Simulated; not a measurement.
4 guesses for MgBe3S and where they end

Theory: DFT PBE, scalar-relativistic, plane waves, PAW. Settings: cutoff 420 eV, Γ-centred meshes spaced at most about 0.3 Å⁻¹, and about 0.25 Å⁻¹ or finer for metals (2π included), Gaussian smearing. No spin polarisation in the final relaxations.

Each guess was relaxed in cell and atoms at zero pressure, within the symmetry of its start. All energies are static (0 K, no zero-point motion). Coordination counts Be or Mg atoms around S (for each partner element, those within 1.25 times its shortest distance or 1.15 times the sum of covalent radii, where it is the nearest in units of that sum or under 1.3).

| guess | made from | start group | V start (Å³/atom) | end group | V end (Å³/atom) | coordination at the end | gap on mesh (eV) | E over the lowest end (meV/atom) |
| --- | --- | --- | --- | --- | --- | --- | --- | --- |
| 1 | CaTiO3 type | Cmmm | 10.2 | Cmmm | 14.6 | S 6 | 0 | 613 |
| 2 | random cell | P31m | 13.0 | P31m | 16.2 | S 4 | 0 | 0 |
| 3 | random cell | Pm-3m | 14.2 | ? | ? | ? | ? | ? |
| 4 | random cell | P4mm | 14.8 | P4mm | 20.5 | S 2 | 0 | 524 |

Guess 3 as it starts:

```cif
data_structure
_symmetry_space_group_name_H-M 'Pm-3m'
_symmetry_Int_Tables_number 221
_cell_length_a 4.1361
_cell_length_b 4.1361
_cell_length_c 4.1361
_cell_angle_alpha 90.000
_cell_angle_beta 90.000
_cell_angle_gamma 90.000
_cell_volume 70.76
loop_
_atom_site_label
_atom_site_type_symbol
_atom_site_symmetry_multiplicity
_atom_site_Wyckoff_symbol
_atom_site_fract_x
_atom_site_fract_y
_atom_site_fract_z
_atom_site_occupancy
Mg1 Mg 1 a 0.00000 0.00000 0.00000 1
Be1 Be 3 c 0.00000 0.50000 0.50000 1
S1 S 1 b 0.50000 0.50000 0.50000 1
```

Q: Fill in the missing row: what does this guess relax into, and where does it rank?

A: It ends in the antiperovskite type, space group Pm-3m (No. 221), with a = 4.178 Å, 14.6 Å³/atom and no gap. It lies 0.62 eV/atom over the lowest end, within the noise of guess 1 and so the highest of the set. Counting Be or Mg atoms around S, this end has S 6 and the lowest (guess 2) has S 4.

```cif
data_structure
_symmetry_space_group_name_H-M 'Pm-3m'
_symmetry_Int_Tables_number 221
_cell_length_a 4.1776
_cell_length_b 4.1776
_cell_length_c 4.1776
_cell_angle_alpha 90.000
_cell_angle_beta 90.000
_cell_angle_gamma 90.000
_cell_volume 72.91
loop_
_atom_site_label
_atom_site_type_symbol
_atom_site_symmetry_multiplicity
_atom_site_Wyckoff_symbol
_atom_site_fract_x
_atom_site_fract_y
_atom_site_fract_z
_atom_site_occupancy
Mg1 Mg 1 a 0.00000 0.00000 0.00000 1
Be1 Be 3 c 0.00000 0.50000 0.50000 1
S1 S 1 b 0.50000 0.50000 0.50000 1
```

Energies over the elements count from the elements' standard structures at the same level, with no fitted energy shifts.

Q: Is the lowest end bound against the elements?

A: No: its formation energy is +0.04 eV/atom. It can't be a ground state, since the elements alone are lower.

For metals, differences of a few meV/atom aren't resolved. The reference form of S is held partly by dispersion forces, which this level lacks. Cells relaxed within their symmetry can be saddle points. A lower structure may well exist outside this small set. Some structure types and database cells were kept out of the candidates from the start, so a known form may be missing.

Cost: 4 of the runs behind this (PBE cell relaxation; inputs of 5 atoms) took 18 to 74 s of wall time each, on one thread of Arm Neoverse V2. Launch command: `dft run input.yaml --threads 1 --pin off --max-ram 2560MiB --backend cpu --events-out ev --progress --plain --runs-dir out`. The hosts were shared with other jobs. The program was a development build.
